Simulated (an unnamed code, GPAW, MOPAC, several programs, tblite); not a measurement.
**What each method gives for WSeTe (Janus 2H monolayer)**

A free-standing Janus 2H monolayer of WSeTe, relaxed with r2SCAN in the unnamed code, was computed with several methods. The sheet's in-plane cell has a = 3.434 Å, b = 3.434 Å (γ = 120.0°), and its outermost atoms lie 3.46 Å apart along the normal. W has 3 Se at 2.55 Å and 3 Te at 2.71 Å; Se has 3 W at 2.55 Å; Te has 3 W at 2.71 Å. Note: simulated data, non-magnetic, for a generated structure that need not be the stable one.

```
W Se Te
1.0
     3.43422    0.00000    0.00000
    -1.71711    2.97412    0.00000
     0.00000    0.00000   31.46824
W Se Te
1 1 1
Cartesian
  0.0000 1.9827 9.0815
  1.7171 0.9914 10.6886
  1.7171 0.9914 7.2299
```
The sheet repeats along a and b alone.

Gaps and times are for a single point on this cell. Times are rough, from shared hosts (Arm Neoverse V1), and each method has its own mesh and cell size. PM7 (MOPAC): levels, charges or heat of formation failed a check of plausibility, so no values are given. PM7 (MOPAC), GFN1-xTB (tblite), GFN2-xTB (tblite) treat a cluster of cells at its zone centre, which samples few k points: where these miss a band edge, the gap comes out too large for that reason alone. Gaps from k meshes are read at a limited set of points (mesh, symmetry points, PBE's band edges), so each method's own least gap may be somewhat smaller. xTB and the PM methods were fitted mostly to molecules, and can miss a solid's gap by electronvolts. Minimal bases can be far off for gaps. GLLB-SC's gap includes the derivative discontinuity. d marks a direct gap, i an indirect one (no mark: not told apart), a dash a value that wasn't computed or didn't pass its checks.

| method | kind | gap (eV) | atoms computed | processor time |
| --- | --- | --- | --- | --- |
| GFN1-xTB (tblite) | tight binding | 1.54 | 27 | – |
| GFN2-xTB (tblite) | tight binding | 0.77 | 27 | – |
| light PBE (260 eV and a coarse mesh) | light plane-wave | 1.32 d | 3 | 5.9 s |
| PBE/single zeta (GPAW) | small basis | 1.20 i | 3 | – |
| PBE | semilocal | 1.32 d | 3 | 24 s |
| PM7 (MOPAC) | semi-empirical | – | 27 | – |
| r2SCAN | semilocal | 1.42 d | 3 | 66 s |
| GLLB-SC (GPAW) | model potential | 1.81 | 3 | – |

Against r2SCAN (1.42 eV) and with closed or daggered gaps left aside, the nearest gap at the points sampled is that of PBE (-0.10 eV) and the farthest that of GFN2-xTB (tblite) (-0.65 eV). r2SCAN is only a yardstick of convenience: semilocal gaps usually lie below measured ones, which GLLB-SC and hybrids aim to mend.

No spin-orbit coupling is included; it can move band edges with weight on the heavy atoms by tenths of an eV.
